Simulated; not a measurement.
## Formation energy of KGdS₂ in the NaFeO2-type structure

Computed with an electronic-structure code (plane waves, PAW, 420 eV cutoff): PBEsol, scalar-relativistic, collinear spin, Γ-centred 10×10×10 mesh, 0.05 eV Gaussian smearing. The datasets are the program's generated set soft_2.

The start was a prototype's sites filled with these elements; the Crystallography Open Database holds the compound in this structure.

The structure is trigonal, space group R-3m (No. 166). Conventional cell: a = 4.042 Å, b = 4.042 Å, c = 21.706 Å, α = 90.00°, β = 90.00°, γ = 120.00°. K (site symmetry -3m) has 6 S at 3.17 Å as nearest neighbours. Gd (site symmetry -3m) is surrounded by 6 S at 2.76 Å. S (site symmetry 3m) has 3 Gd at 2.76 Å and 3 K at 3.17 Å as nearest neighbours. (Neighbours are counted to 15 % beyond the shortest distance.)

The elements were computed in their standard states with the same datasets, cutoff and functional. The compound's run is ferromagnetic, with site spin moments Gd 6.89 μB. Absolute energies hang on the potentials; compare differences alone.

Energy of the relaxed cell (4 atoms, smearing extrapolated to zero): -12521.457 eV. Elements, in eV/atom: K -1516.026, Gd -9227.984, S -884.892.

Problem. What is the formation energy?

Solution. [-12521.457 − (1 × -1516.026 + 1 × -9227.984 + 2 × -884.892)] / 4 = -1.92 eV/atom, or -185 kJ per mole of atoms.

The value is for 0 K, without zero-point energy. Uncorrected semilocal values for oxides, chalcogenides and halides often miss by tenths of an eV an atom. A negative value shows stability against the elements alone, not against other compounds or structures.

Formal charges K⁺, Gd³⁺, S²⁻ leave Gd³⁺ with an open 4f⁷ shell. A part-filled shell gives a gap only if something splits it: here on each such atom exchange fills one spin channel and leaves the other empty, so the half-filled shell acts almost as a closed one, and the gap is 1.79 eV.

Semilocal functionals without a U place occupied f levels too high and empty ones too low, so gaps that touch them come out too small. Scalar-relativistic only: spin–orbit splittings of the heavy atoms' levels are missing. The run wasn't fully tested for a lower electronic state. Site moments are of spin, integrated over atomic spheres. No antiparallel order was tried.

Time and hardware: the run behind this (4 atoms in its input, 2 SCF iterations) took 64 s of wall time on 4 threads (processor not recorded). The program was a development build.
